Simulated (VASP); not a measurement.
## SnS: single point with HSE06

SnS:

```
Sn S
1.0
     0.00000    3.35839    3.35839
     3.35839    0.00000    3.35839
     3.35839    3.35839    0.00000
Sn S
1 1
Direct
  0.00000 0.00000 0.00000
  0.25000 0.25000 0.25000
```

The cell was built by a generator and needn't be a form met in nature.

The cell isn't the ideal one: hydrostatic strain +3.6%.

```
Program             : VASP 6.6.1
Task                : single point
Functional          : HSE06
Potentials or basis : VASP PAW PBE potentials, release 64 (Sn_d, S)
Cutoff              : 520 eV
k mesh              : 6 × 6 × 6
Occupations         : gaussian, width 0.01 eV
Spin                : no spin polarisation
```

```yaml
Pressure: -3.2 GPa
Band_gap_on_the_k_mesh: 0.98 eV, indirect (least direct gap 1.37 eV)
```

Levels at points of the mesh, in eV from the valence-band top:
| k point | band 6 | band 7 | band 8 | band 9 | band 10 | band 11 | band 12 | band 13 | band 14 | band 15 |
| --- | --- | --- | --- | --- | --- | --- | --- | --- | --- | --- |
| (0.00, 0.00, 0.00) | -13.74 | -5.35 | -2.24 | -2.24 | -2.24 | 2.59 | 2.59 | 2.59 | 6.07 | 8.77 |
| (0.50, 0.00, 0.00) | -13.26 | -7.26 | -2.71 | -2.71 | -1.86 | 3.29 | 3.29 | 3.82 | 7.60 | 8.74 |
| (0.50, 0.50, 0.00) | -13.09 | -7.54 | -3.36 | -3.36 | -0.39 | 0.98 | 5.14 | 5.14 | 6.39 | 8.53 |

Run time: 62 min on 1 thread of Intel(R) Xeon(R) 6975P-C (Granite Rapids) (shared host), peak memory 0.35 GiB.

Caveat: the PAW data sets were made with another functional, which shifts forces and pressure a little; spin-orbit coupling is left out, which moves the levels of the heavy elements. A k mesh can miss the band edges.
